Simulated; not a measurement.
Method: DFT PBE, scalar-relativistic, plane waves, PAW. Cutoff 420 eV, Γ-centred meshes of about 0.25 Å⁻¹ or finer for metals and 0.3 Å⁻¹ for insulators (2π included), Gaussian smearing. No spin polarisation.

Temperature and zero-point effects are left out.

Two relaxed structures of Ga₇As:

A.

```yaml
crystal:
  lattice:
    - [4.41772, 0.00000, 0.00000]
    - [0.00000, 4.41772, 0.00000]
    - [0.00000, 0.00000, 7.91018]
  atoms:
    - { symbol: Ga, position: [0.00000, 0.00000, 0.50000] }
    - { symbol: Ga, position: [0.50000, 0.50000, 0.50000] }
    - { symbol: Ga, position: [0.00000, 0.50000, 0.24781] }
    - { symbol: Ga, position: [0.50000, 0.00000, 0.24781] }
    - { symbol: Ga, position: [0.50000, 0.50000, 0.00000] }
    - { symbol: Ga, position: [0.00000, 0.50000, 0.75219] }
    - { symbol: Ga, position: [0.50000, 0.00000, 0.75219] }
    - { symbol: As, position: [0.00000, 0.00000, 0.00000] }
```

B.

```yaml
crystal:
  lattice:
    - [4.42894, 0.00000, 0.00000]
    - [0.00000, 5.04872, 0.00000]
    - [-0.05268, 0.00000, 7.43984]
  atoms:
    - { symbol: Ga, position: [0.08708, 0.00000, 0.83473] }
    - { symbol: Ga, position: [0.40049, 0.00000, 0.34673] }
    - { symbol: Ga, position: [0.58491, 0.00000, 0.66710] }
    - { symbol: Ga, position: [0.87046, 0.50000, 0.65545] }
    - { symbol: Ga, position: [0.14413, 0.50000, 0.35161] }
    - { symbol: Ga, position: [0.37483, 0.50000, 0.83778] }
    - { symbol: Ga, position: [0.63431, 0.50000, 0.14733] }
    - { symbol: As, position: [0.90378, 0.00000, 0.15926] }
```

Task: Which form is favoured at zero pressure, and by what margin per atom?

Result: B is lower, by 27 meV/atom. A has Ga and As ordered on fcc sites, space group P4/mmm (No. 123), 19.3 Å³/atom and no gap on its mesh; B has space group Pm (No. 6), 20.8 Å³/atom and no gap. Counting Ga atoms around As (those within 1.25 times the shortest such distance or 1.15 times the sum of covalent radii, 1.27 where that leaves under three; a plus sign parts nearer from farther groups; the shortest distance is added where it exceeds 1.18 times the sum of covalent radii), A has As 12 from 3.0 Å and B has As 5+2. The lower one is the more open, so pressure narrows the difference. In A, around Ga on a site of symmetry 4/mmm lie 12 Ga at 2.98–3.12 Å; around Ga on a second site of symmetry 4/mmm lie 12 Ga at 2.98–3.12 Å; As has 12 Ga at 2.95–3.12 Å; 2 more sites not described. In B, around Ga on its first site lie 2 Ga at 2.54 Å, 1 As at 2.55 Å, 2 Ga at 2.83 Å and 2 Ga at 3.01 Å; Ga on its second site is surrounded by 1 Ga at 2.51 Å, 2 As at 2.60–2.64 Å, 2 Ga at 2.77 Å and 2 Ga at 3.11 Å; As has 3 Ga at 2.55–2.64 Å, 2 Ga at 2.79 Å and 2 Ga at 3.09 Å; 5 more sites not described. Both come from trial cells of a structure search.

The k mesh leaves some 4 meV/atom of noise in the energy of each metallic cell. With atoms moved at random, B ended within 5 meV/atom of its own energy, in a cell of lower symmetry. Other cells relaxed within their symmetry can be saddle points.

Time and hardware: of two of the runs behind this (PBE cell relaxation; inputs of 8 atoms), the shorter took 24 s of wall time and the longer 52 s, on 4 threads of Arm Neoverse V2 or Intel Xeon Platinum 8375C (Ice Lake). Launch command: `dft run input.yaml --threads 4 --pin off --max-ram 10240MiB --backend cpu --events-out ev --progress --plain --runs-dir out`. The hosts were shared, and the program was a development build.
